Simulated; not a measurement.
Relaxing chromium (diamond)

These are results of DFT, PBEsol, plane waves (420 eV) with PAW, scalar-relativistic, not measurements. (PAW data from PBE, frozen cores regenerated.)

k-point mesh 11×11×11, Fermi-Dirac smearing 0.05 eV, starting moments 1.50, -1.50 μB. Cell and atoms relax.

Starting structure:

```
Cr
1.0
     0.00000    2.52977    2.52977
     2.52977    0.00000    2.52977
     2.52977    2.52977    0.00000
Cr
2
Direct
  0.12500 0.12500 0.12500
  0.87500 0.87500 0.87500
```

Task: The pressure at the start is 5.1 GPa. By how much does the volume change?

Result: From 16.19 to 17.54 Å³ per atom, 8.3 %. The final cell has a = 5.196 Å.

Task: How much energy does the relaxation gain?

Result: 19.6 meV per atom.

Path of the relaxation (the plane waves are chosen anew near the end, which can shift the energy a little):

| step | E − E(final) (meV/atom) | V (Å³/atom) | P (GPa) | max force (eV/Å) |
| --- | --- | --- | --- | --- |
| 0 | 19.59 | 16.190 | 5.08 | 0.000 |
| 1 | 9.27 | 16.593 | 3.27 | 0.000 |
| 2 | 0.82 | 17.377 | 0.41 | 0.000 |
| 3 | 0.69 | 17.494 | 0.04 | 0.000 |
| 4 | 0.01 | 17.494 | 0.13 | 0.000 |
| 5 | 0.01 | 17.537 | 0.01 | 0.000 |
| 6 | 0.00 | 17.537 | 0.01 | 0.000 |

Task: Which magnetic state does it end in?

Result: antiferromagnetic, largest moment 2.16 μB in the atomic sphere; moments 2.16, -2.16 μB.

The PBEsol relaxation behind this (2 atoms in its input) took 28 s of wall time on 2 threads (processor not recorded). The program was a development build.
